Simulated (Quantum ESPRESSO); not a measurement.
# H on fcc sites of Ni(111), stepped through the coverage, part 2 of 10

Aim: how the results for H on fcc sites of Ni(111) change with the coverage.

Quantum ESPRESSO 7.5; plane-wave DFT, PBE, GBRV ultrasoft pseudopotentials.

So far. Step 2 (Variable-cell relaxation of the reference):  The last row is no step: it is a fresh SCF in the final cell with a new plane-wave basis, +0 meV from the row before. The relaxed cell has a = 3.518 Å (conventional setting).

### Step 3. Self-consistent run of the reference

A bulk run at that cell gives the reference energy and levels.

Input file ref.bulk.in:

```
&control
  prefix = 'ref.bulk'
  outdir = './out'
  pseudo_dir = './pseudo'
  calculation = 'scf'
  tprnfor = .true.
/
&system
  ibrav = 0
  nat = 1
  ntyp = 1
  ecutwfc = 40
  ecutrho = 200
  occupations = 'smearing'
  smearing = 'mv'
  degauss = 0.02
  nspin = 2
  starting_magnetization(1) = 0.12
/
&electrons
  conv_thr = 1e-09
  mixing_beta = 0.4
  electron_maxstep = 120
/
ATOMIC_SPECIES
  Ni  58.6934  ni_pbe_v1.4.uspp.F.UPF
CELL_PARAMETERS angstrom
  0.00000000000000 1.75877554200000 1.75877554200000
  1.75877554200000 0.00000000000000 1.75877554200000
  1.75877554200000 1.75877554200000 0.00000000000000
ATOMIC_POSITIONS crystal
  Ni  0.000000000000 0.000000000000 0.000000000000
K_POINTS automatic
  20 20 20 0 0 0
```

On the command line:

```sh
> OMP_NUM_THREADS=1 mpirun -n 16 pw.x -nk 16 -in ref.bulk.in > ref.bulk.out
```

What it wrote:

```text
[banner, memory and clock lines left out]
Program PWSCF v.7.5 starts
[citation notice left out]

[...]
Message from routine setup:
[...]
bravais-lattice index     =            0
     lattice parameter (alat)  =       4.7003  a.u.
     unit-cell volume          =      73.4273 (a.u.)^3
     number of atoms/cell      =            1
     number of atomic types    =            1
     number of electrons       =        18.00
     number of Kohn-Sham states=           13
     kinetic-energy cutoff     =      40.0000  Ry
     charge density cutoff     =     200.0000  Ry
     scf convergence threshold =      1.0E-09
     mixing beta               =       0.4000
     number of iterations used =            8  plain     mixing
     Exchange-correlation=  SLA  PW   PBX  PBC
                           (   1   4   3   4   0   0   0)

[...]
PseudoPot. # 1 for Ni read from file:
     ./pseudo/ni_pbe_v1.4.uspp.F.UPF
     Pseudo is Ultrasoft + core correction, Zval = 18.0
     Generated by new atomic code, or converted to UPF format
     Using radial grid of  865 points,  6 beta functions with:
                l(1) =   0
                l(2) =   0
                l(3) =   1
                l(4) =   1
                l(5) =   2
                l(6) =   2
     Q(r) pseudized with 10 coefficients,  rinner =    0.980   0.980   0.980
                                                       0.980   0.980

     atomic species   valence    mass     pseudopotential
     Ni               18.00    58.69340     Ni( 1.00)

     Starting magnetic structure
     atomic species   magnetization
     Ni              0.120

     48 Sym. Ops., with inversion, found

[...]
number of k points=   256  Marzari-Vanderbilt smearing, width (Ry)=  0.0200

     Number of k-points >= 100: set verbosity='high' to print them.

     Dense  grid:     3479 G-vectors     FFT dimensions: (  24,  24,  24)

     Smooth grid:     2565 G-vectors     FFT dimensions: (  20,  20,  20)

     Check: negative core charge=   -0.000033
     Generating pointlists ...
     new r_m :   0.4125 (alat units)  1.9389 (a.u.) for type    1

     Initial potential from superposition of free atoms

     starting charge      16.0000, renormalised to      18.0000
     Starting wfcs are   13 randomized atomic wfcs

     per-process dynamical memory:    11.6 Mb

     Self-consistent Calculation

     iteration #  1     ecut=    40.00 Ry     beta= 0.40
     Davidson diagonalization with overlap
     ethr =  1.00E-02,  avg # of iterations =  4.4

     total energy              =    -333.35530903 Ry
     estimated scf accuracy    <      31.38893742 Ry

     total magnetization       =     0.43 Bohr mag/cell
     absolute magnetization    =     0.48 Bohr mag/cell

     iteration #  2     ecut=    40.00 Ry     beta= 0.40
[...]
total energy              =    -341.74426984 Ry
     estimated scf accuracy    <       9.80130779 Ry

     total magnetization       =    -0.00 Bohr mag/cell
     absolute magnetization    =     0.12 Bohr mag/cell

     iteration #  3     ecut=    40.00 Ry     beta= 0.40
[...]
total energy              =    -343.27253108 Ry
     estimated scf accuracy    <       0.02192992 Ry

     total magnetization       =     0.80 Bohr mag/cell
     absolute magnetization    =     0.90 Bohr mag/cell

     iteration #  4     ecut=    40.00 Ry     beta= 0.40
[...]
total energy              =    -343.27711932 Ry
     estimated scf accuracy    <       0.00339302 Ry

     total magnetization       =     0.72 Bohr mag/cell
     absolute magnetization    =     0.83 Bohr mag/cell

     iteration #  5     ecut=    40.00 Ry     beta= 0.40
[...]
total energy              =    -343.27735514 Ry
     estimated scf accuracy    <       0.00200279 Ry

     total magnetization       =     0.68 Bohr mag/cell
     absolute magnetization    =     0.79 Bohr mag/cell

     iteration #  6     ecut=    40.00 Ry     beta= 0.40
[...]
total energy              =    -343.27781206 Ry
     estimated scf accuracy    <       0.00046330 Ry

     total magnetization       =     0.67 Bohr mag/cell
     absolute magnetization    =     0.78 Bohr mag/cell

[...]
iteration #  9     ecut=    40.00 Ry     beta= 0.40
[...]
total energy              =    -343.27791582 Ry
     estimated scf accuracy    <       0.00000011 Ry

     total magnetization       =     0.67 Bohr mag/cell
     absolute magnetization    =     0.77 Bohr mag/cell

     iteration # 10     ecut=    40.00 Ry     beta= 0.40
[...]
total energy              =    -343.27791586 Ry
     estimated scf accuracy    <          8.5E-09 Ry

     total magnetization       =     0.67 Bohr mag/cell
     absolute magnetization    =     0.77 Bohr mag/cell

     iteration # 11     ecut=    40.00 Ry     beta= 0.40
[...]
total energy              =    -343.27791586 Ry
     estimated scf accuracy    <          3.4E-09 Ry

     total magnetization       =     0.67 Bohr mag/cell
     absolute magnetization    =     0.77 Bohr mag/cell

     iteration # 12     ecut=    40.00 Ry     beta= 0.40
[...]
Magnetic moment per site  (integrated on atomic sphere of radius R)
     atom   1 (R=0.412)  charge= 16.7012  magn=  0.7126

[...]
End of self-consistent calculation

     Number of k-points >= 100: set verbosity='high' to print the bands.

     the Fermi energy is    17.8966 ev

!    total energy              =    -343.27791587 Ry
     estimated scf accuracy    <          2.6E-10 Ry
     smearing contrib. (-TS)   =      -0.00014142 Ry
     internal energy E=F+TS    =    -343.27777445 Ry

     The total energy is F=E-TS. E is the sum of the following terms:
     one-electron contribution =    -191.70134219 Ry
     hartree contribution      =     107.46363859 Ry
     xc contribution           =     -35.56349652 Ry
     ewald contribution        =    -223.47657432 Ry

     total magnetization       =     0.67 Bohr mag/cell
     absolute magnetization    =     0.77 Bohr mag/cell

     convergence has been achieved in  12 iterations

     Forces acting on atoms (cartesian axes, Ry/au):

     atom    1 type  1   force =     0.00000000    0.00000000    0.00000000

     Total force =     0.000000     Total SCF correction =     0.000000

[...]
```

It took 2.6 s on 16 MPI ranks of Arm Neoverse V2, shared host; peak memory 0.72 GiB; 39 s of CPU time.

Numbers from this step:

- free energy: -4670.5340 eV
- site moments: 0.7126 μB

### Step 4. Relaxing the ions of the reference

The free molecule gives the reference for adsorption energies.

System of this step: H₂ molecule in a box. The cell holds 2 atoms: 2 H. Its edges and angles: a = 11.000 Å, b = 11.500 Å, c = 13.000 Å, α = 90.0°, β = 90.0°, γ = 90.0°. Vacuum lies along a, b and c.

Input file ref.gas.in:

```
&control
  prefix = 'ref.gas'
  outdir = './out'
  pseudo_dir = './pseudo'
  nstep = 40
  forc_conv_thr = 0.001
  calculation = 'relax'
/
&system
  ibrav = 0
  nat = 2
  ntyp = 1
  ecutwfc = 40
  ecutrho = 200
  occupations = 'smearing'
  smearing = 'gaussian'
  degauss = 0.002
/
&electrons
  conv_thr = 1e-07
  mixing_beta = 0.4
  electron_maxstep = 120
/
&ions
/
ATOMIC_SPECIES
  H   1.0080  h_pbe_v1.4.uspp.F.UPF
CELL_PARAMETERS angstrom
  11.00000000000000 0.00000000000000 0.00000000000000
  0.00000000000000 11.50000000000000 0.00000000000000
  0.00000000000000 0.00000000000000 13.00000000000000
ATOMIC_POSITIONS crystal
  H   0.500000000000 0.500000000000 0.471153846154
  H   0.500000000000 0.500000000000 0.528846153846
K_POINTS automatic
  1 1 1 0 0 0
```

On the command line:

```sh
> OMP_NUM_THREADS=1 mpirun -n 16 pw.x -nk 1 -in ref.gas.in > ref.gas.out
```

What it wrote:

```text
[banner, memory and clock lines left out]
Program PWSCF v.7.5 starts

          URL

     Message from routine setup:
     using ibrav=0 with symmetry is DISCOURAGED, use correct ibrav instead

     bravais-lattice index     =            0
     lattice parameter (alat)  =      20.7870  a.u.
     unit-cell volume          =   11097.6361 (a.u.)^3
     number of atoms/cell      =            2
     number of atomic types    =            1
     number of electrons       =         2.00
     number of Kohn-Sham states=            5
     kinetic-energy cutoff     =      40.0000  Ry
     charge density cutoff     =     200.0000  Ry
     scf convergence threshold =      1.0E-07
     mixing beta               =       0.4000
     number of iterations used =            8  plain     mixing
     energy convergence thresh.=      1.0E-04
     force convergence thresh. =      1.0E-03
     Exchange-correlation=  SLA  PW   PBX  PBC
                           (   1   4   3   4   0   0   0)
     nstep                     =           40

     celldm(1)=  20.786987  celldm(2)=   0.000000  celldm(3)=   0.000000
     celldm(4)=   0.000000  celldm(5)=   0.000000  celldm(6)=   0.000000

     crystal axes: (cart. coord. in units of alat)
               a(1) = (   1.000000   0.000000   0.000000 )
               a(2) = (   0.000000   1.045455   0.000000 )
               a(3) = (   0.000000   0.000000   1.181818 )

     reciprocal axes: (cart. coord. in units 2 pi/alat)
               b(1) = (  1.000000  0.000000  0.000000 )
               b(2) = (  0.000000  0.956522  0.000000 )
               b(3) = (  0.000000  0.000000  0.846154 )

     PseudoPot. # 1 for H  read from file:
     ./pseudo/h_pbe_v1.4.uspp.F.UPF
     Pseudo is Ultrasoft, Zval =  1.0
     Generated by new atomic code, or converted to UPF format
     Using radial grid of  615 points,  2 beta functions with:
                l(1) =   0
                l(2) =   0
     Q(r) pseudized with  8 coefficients,  rinner =    0.700

     atomic species   valence    mass     pseudopotential
     H                 1.00     1.00800     H ( 1.00)

      8 Sym. Ops., with inversion, found

   Cartesian axes

     site n.     atom                  positions (alat units)
         1        H      tau(   1) = (   0.5000000   0.5227273   0.5568182  )
         2        H      tau(   2) = (   0.5000000   0.5227273   0.6250000  )

     number of k points=     1  Gaussian smearing, width (Ry)=  0.0020
                       cart. coord. in units 2pi/alat
        k(    1) = (   0.0000000   0.0000000   0.0000000), wk =   2.0000000

     Dense  grid:   530123 G-vectors     FFT dimensions: (  96, 100, 120)

     Smooth grid:   379275 G-vectors     FFT dimensions: (  90,  90, 100)

     Initial potential from superposition of free atoms

     starting charge       2.0000, renormalised to       2.0000

     negative rho (up, down):  3.734E-04 0.000E+00
     Starting wfcs are    2 randomized atomic wfcs +    3 random wfcs

     per-process dynamical memory:    21.6 Mb

     Self-consistent Calculation

     iteration #  1     ecut=    40.00 Ry     beta= 0.40
     Davidson diagonalization with overlap
     ethr =  1.00E-02,  avg # of iterations =  7.0

     negative rho (up, down):  6.838E-04 0.000E+00

     total energy              =      -2.33997634 Ry
     estimated scf accuracy    <       0.11156298 Ry

     iteration #  2     ecut=    40.00 Ry     beta= 0.40
     Davidson diagonalization with overlap
     ethr =  5.58E-03,  avg # of iterations =  1.0

     negative rho (up, down):  9.467E-04 0.000E+00

     total energy              =      -2.32678332 Ry
     estimated scf accuracy    <       0.02747960 Ry

     iteration #  3     ecut=    40.00 Ry     beta= 0.40
     Davidson diagonalization with overlap
     ethr =  1.37E-03,  avg # of iterations =  2.0

     negative rho (up, down):  1.041E-03 0.000E+00

     total energy              =      -2.33005095 Ry
     estimated scf accuracy    <       0.00009308 Ry

     iteration #  4     ecut=    40.00 Ry     beta= 0.40
     Davidson diagonalization with overlap
     c_bands:  3 eigenvalues not converged
     ethr =  4.65E-06,  avg # of iterations = 20.0

     negative rho (up, down):  1.119E-03 0.000E+00

     total energy              =      -2.33004472 Ry
     estimated scf accuracy    <       0.00008326 Ry

     iteration #  5     ecut=    40.00 Ry     beta= 0.40
     Davidson diagonalization with overlap
     c_bands:  1 eigenvalues not converged
     ethr =  4.16E-06,  avg # of iterations = 20.0

     negative rho (up, down):  1.200E-03 0.000E+00

     End of self-consistent calculation

          k = 0.0000 0.0000 0.0000 ( 47391 PWs)   bands (ev):

   -10.3212  -0.2758   0.1841   0.6302   0.7317

     the Fermi energy is    -4.7948 ev

!    total energy              =      -2.33005442 Ry
     estimated scf accuracy    <       0.00000007 Ry
     smearing contrib. (-TS)   =      -0.00000000 Ry
     internal energy E=F+TS    =      -2.33005442 Ry

     The total energy is F=E-TS. E is the sum of the following terms:
     one-electron contribution =      -3.97240809 Ry
     hartree contribution      =       2.10899166 Ry
     xc contribution           =      -1.37333088 Ry
     ewald contribution        =       0.90669289 Ry

     convergence has been achieved in   5 iterations

     Forces acting on atoms (cartesian axes, Ry/au):

     atom    1 type  1   force =     0.00000000    0.00000000   -0.01656851
     atom    2 type  1   force =     0.00000000    0.00000000    0.01656851

     Total force =     0.023431     Total SCF correction =     0.000076

     BFGS Geometry Optimization
     Energy error            =      5.5E-04 Ry
     Gradient error          =      1.7E-02 Ry/Bohr

     number of scf cycles    =   1
     number of bfgs steps    =   0

     energy             new  =      -2.3300544213 Ry

     new trust radius        =       0.0165685131 bohr
     new conv_thr            =       0.0000001000 Ry

ATOMIC_POSITIONS (crystal)
H                0.5000000000        0.5000000000        0.4704794093
H                0.5000000000        0.5000000000        0.5295205907

     XML data file
     NEW-OLD atomic charge density approx. for the potential

     negative rho (up, down):  1.193E-03 0.000E+00

     per-process dynamical memory:    34.5 Mb

     Self-consistent Calculation

     iteration #  1     ecut=    40.00 Ry     beta= 0.40
     Davidson diagonalization with overlap
     c_bands:  1 eigenvalues not converged
     ethr =  1.00E-06,  avg # of iterations = 20.0

     negative rho (up, down):  1.181E-03 0.000E+00

     total energy              =      -2.33019166 Ry
     estimated scf accuracy    <       0.00007782 Ry

     iteration #  2     ecut=    40.00 Ry     beta= 0.40
     Davidson diagonalization with overlap
     ethr =  3.89E-06,  avg # of iterations = 12.0

     negative rho (up, down):  1.176E-03 0.000E+00

     total energy              =      -2.33018665 Ry
     estimated scf accuracy    <       0.00001832 Ry

     iteration #  3     ecut=    40.00 Ry     beta= 0.40
     Davidson diagonalization with overlap
     ethr =  9.16E-07,  avg # of iterations =  2.0

     negative rho (up, down):  1.175E-03 0.000E+00

     total energy              =      -2.33018869 Ry
     estimated scf accuracy    <       0.00000016 Ry

     iteration #  4     ecut=    40.00 Ry     beta= 0.40
     Davidson diagonalization with overlap
     ethr =  8.03E-09,  avg # of iterations =  2.0

     negative rho (up, down):  1.172E-03 0.000E+00

     End of self-consistent calculation

          k = 0.0000 0.0000 0.0000 ( 47391 PWs)   bands (ev):

   -10.2388  -0.2785   0.1441   0.6271   0.6751

     the Fermi energy is    -4.7819 ev

!    total energy              =      -2.33018871 Ry
     estimated scf accuracy    <       0.00000002 Ry
     smearing contrib. (-TS)   =      -0.00000000 Ry
     internal energy E=F+TS    =      -2.33018871 Ry

     The total energy is F=E-TS. E is the sum of the following terms:
     one-electron contribution =      -3.92809960 Ry
     hartree contribution      =       2.08615276 Ry
     xc contribution           =      -1.36271632 Ry
     ewald contribution        =       0.87447445 Ry

     convergence has been achieved in   4 iterations

     Forces acting on atoms (cartesian axes, Ry/au):

     atom    1 type  1   force =     0.00000000    0.00000000    0.00803632
     atom    2 type  1   force =     0.00000000    0.00000000   -0.00803632

     Total force =     0.011365     Total SCF correction =     0.000039
     Energy error            =      1.3E-04 Ry
     Gradient error          =      8.0E-03 Ry/Bohr

     number of scf cycles    =   2
     number of bfgs steps    =   1

     energy             old  =      -2.3300544213 Ry
     energy             new  =      -2.3301887063 Ry

     CASE: energy            _new < energy            _old

     new trust radius        =       0.0054115350 bohr
     new conv_thr            =       0.0000000013 Ry

ATOMIC_POSITIONS (crystal)
H                0.5000000000        0.5000000000        0.4706996909
H                0.5000000000        0.5000000000        0.5293003091

     XML data file
     NEW-OLD atomic charge density approx. for the potential

     negative rho (up, down):  1.173E-03 0.000E+00

     per-process dynamical memory:    35.9 Mb

     Self-consistent Calculation

     iteration #  1     ecut=    40.00 Ry     beta= 0.40
     Davidson diagonalization with overlap
     ethr =  1.00E-06,  avg # of iterations =  2.0

     negative rho (up, down):  1.177E-03 0.000E+00

     total energy              =      -2.33023453 Ry
     estimated scf accuracy    <       0.00000816 Ry

     iteration #  2     ecut=    40.00 Ry     beta= 0.40
     Davidson diagonalization with overlap
     ethr =  4.08E-07,  avg # of iterations =  1.0

     negative rho (up, down):  1.179E-03 0.000E+00

     total energy              =      -2.33023381 Ry
     estimated scf accuracy    <       0.00000212 Ry

     iteration #  3     ecut=    40.00 Ry     beta= 0.40
     Davidson diagonalization with overlap
     ethr =  1.06E-07,  avg # of iterations =  2.0

     negative rho (up, down):  1.180E-03 0.000E+00

     total energy              =      -2.33023410 Ry
     estimated scf accuracy    <       0.00000003 Ry

     iteration #  4     ecut=    40.00 Ry     beta= 0.40
     Davidson diagonalization with overlap
     ethr =  1.32E-09,  avg # of iterations =  2.0

     negative rho (up, down):  1.181E-03 0.000E+00

     total energy              =      -2.33023410 Ry
     estimated scf accuracy    <       0.00000004 Ry

     iteration #  5     ecut=    40.00 Ry     beta= 0.40
     Davidson diagonalization with overlap
     ethr =  1.32E-09,  avg # of iterations =  2.0

     negative rho (up, down):  1.182E-03 0.000E+00

     End of self-consistent calculation

          k = 0.0000 0.0000 0.0000 ( 47391 PWs)   bands (ev):

   -10.2668  -0.2786   0.1570   0.6265   0.6760

     the Fermi energy is    -4.7954 ev

!    total energy              =      -2.33023409 Ry
     estimated scf accuracy    <          2.0E-11 Ry
     smearing contrib. (-TS)   =      -0.00000000 Ry
     internal energy E=F+TS    =      -2.33023409 Ry

     The total energy is F=E-TS. E is the sum of the following terms:
     one-electron contribution =      -3.94251665 Ry
     hartree contribution      =       2.09364958 Ry
     xc contribution           =      -1.36620125 Ry
     ewald contribution        =       0.88483422 Ry

     convergence has been achieved in   5 iterations

     Forces acting on atoms (cartesian axes, Ry/au):

     atom    1 type  1   force =     0.00000000    0.00000000    0.00030169
     atom    2 type  1   force =     0.00000000    0.00000000   -0.00030169

     Total force =     0.000427     Total SCF correction =     0.000001
     Energy error            =      4.5E-05 Ry
     Gradient error          =      3.0E-04 Ry/Bohr

     bfgs converged in   3 scf cycles and   2 bfgs steps
     (criteria: energy <  1.0E-04 Ry, force <  1.0E-03 Ry/Bohr)

     End of BFGS Geometry Optimization

     Final energy             =      -2.3302340898 Ry

     File ./out/ref.gas.bfgs deleted, as requested
Begin final coordinates

ATOMIC_POSITIONS (crystal)
H                0.5000000000        0.5000000000        0.4706996909
H                0.5000000000        0.5000000000        0.5293003091
End final coordinates

     XML data file, charge density, pseudopotentials, collected wavefunctions

                                        0.00s GPU  (     110 calls)
```

Run time: 2.2 s. Hardware: 16 MPI ranks; peak memory 1.3 GiB; 33 s of CPU time.

Relaxation path:

```
step  energy less that of the first step (eV)  largest force (eV/Å)
   1                                   0.0000                0.4260
   2                                  -0.0018                0.2066
   3                                  -0.0024                0.0078
```

The relaxed structure:

```cif
data_structure
_symmetry_space_group_name_H-M 'P 1'
_symmetry_Int_Tables_number 1
_cell_length_a 11.0000
_cell_length_b 11.5000
_cell_length_c 13.0000
_cell_angle_alpha 90.000
_cell_angle_beta 90.000
_cell_angle_gamma 90.000
_cell_volume 1644.50
loop_
_atom_site_label
_atom_site_type_symbol
_atom_site_fract_x
_atom_site_fract_y
_atom_site_fract_z
_atom_site_occupancy
H1 H 0.50000 0.50000 0.47070 1
H2 H 0.50000 0.50000 0.52930 1
```

The relaxation lowers the energy by 1 meV an atom.

Numbers from this step:

| Item | Value |
| --- | --- |
| free energy | -31.70 eV |
| Fermi energy | -4.795 eV |

(Part 2 of 10 ends here.)

[Logs are printed without paths, hosts, clocks, repeated set-up lines and the standing remarks that a program may print on its own settings, such as how far it seeks lower states.]

[Hosts, paths, dates, database ids (printed as entryN), source tags and the programs' standing remarks are cut or masked in the printed files.]

[Maps of the electrostatic potential energy from the unnamed code leave out the sawtooth potential of an applied field or a dipole correction, so their vacuum need not be flat; planar profiles and work functions include it.]
